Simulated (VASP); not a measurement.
# SnSe₂: transport in the constant relaxation-time approximation

SnSe₂, P-3m1 (no. 164), 3 atoms in the cell. PBE, Boltzmann transport, constant relaxation time; PAW potentials Sn_d, Se (PBE set).

Dense mesh (KPOINTS_ELPH): 35 × 35 × 19.

## Input

INCAR:
```
SYSTEM = SnSe2
ALGO = Normal ; EDIFF = 1E-8
EFERMI = MIDGAP ; ELPH_FERMI_NEDOS = 5001
ELPH_ISMEAR = -24 ; ELPH_MODE = TRANSPORT
ELPH_NBANDS = 29 ; ELPH_SCATTERING_APPROX = CRTA
ELPH_SELFEN_CARRIER_DEN = -5e19 -5e18 5e18 5e19 ; ELPH_SELFEN_TEMPS = 200 300 400 600 800
ENCUT = 390 ; GGA = PE
ISMEAR = 0 ; KPAR = 4
LASPH = .TRUE. ; LCHARG = .FALSE.
LREAL = .FALSE. ; LWAVE = .FALSE.
NELM = 100 ; PREC = Accurate
SIGMA = 0.01 ; TRANSPORT_NEDOS = 5001
TRANSPORT_RELAXATION_TIME = 1E-14
```

KPOINTS:
```
Automatic mesh
0
Gamma
  11 11 6
  0 0 0
```

KPOINTS_ELPH:
```
Automatic mesh
0
Gamma
  35 35 19
  0 0 0
```

POSCAR:
```
SnSe2
1.0
    3.8110000000      0.0000000000      0.0000000000
   -1.9055000000      3.3004228138      0.0000000000
    0.0000000000      0.0000000000      6.1360000000
Sn Se
1 2
Direct
    0.0000000000      0.0000000000      0.0000000000
    0.6666666667      0.3333333333      0.7510000000
    0.3333333333      0.6666666667      0.2490000000
```

Commands:
```
cat potpaw_PBE.64/Sn_d/POTCAR potpaw_PBE.64/Se/POTCAR > POTCAR
mpirun -np 4 vasp_std > vasp.out
```

## Result

- Electron mobility at 300 K (cm^2/(V s)): 79
- Hole mobility at 300 K (cm^2/(V s)): 10
- Electrons less holes for that mobility (10^18 cm^-3): 5.00
- Holes less electrons for that mobility (10^18 cm^-3): 5.00
- Seebeck coefficient under electron doping at 300 K (uV/K): -366
- Seebeck coefficient under hole doping at 300 K (uV/K): 505

Transport by carrier density, chemical potential or approximation:

| approximation | T (K) | electrons less holes (cm^-3) | conductivity (S/m) | mobility (cm^2/(V s)) | Seebeck (uV/K) |
|---|---|---|---|---|---|
| CRTA | 300 | -5.00e+19 | 7.8e+03 | 9.74 | 310.4 |
| CRTA | 300 | -5.00e+18 | 792 | 9.89 | 505.3 |
| CRTA | 300 | 5.00e+18 | 6.35e+03 | 79.2 | -365.9 |
| CRTA | 300 | 5.00e+19 | 5.83e+04 | 72.8 | -182.8 |

Limits: Conductivity, mobility and heat conductivity scale with the typed relaxation time, here the same at all temperatures, so the change of scattering with temperature is missing; runs without spin-orbit coupling miss its shifts and splittings of the bands, which are large with heavy elements; mobilities and Seebeck coefficients hold at a net 5e+18 electrons or 5e+18 holes per cm3, the lowest densities typed.

VASP 6.6.1 took 377 s on 4 cores (Intel Xeon 6975P-C (Granite Rapids)), a shared host.
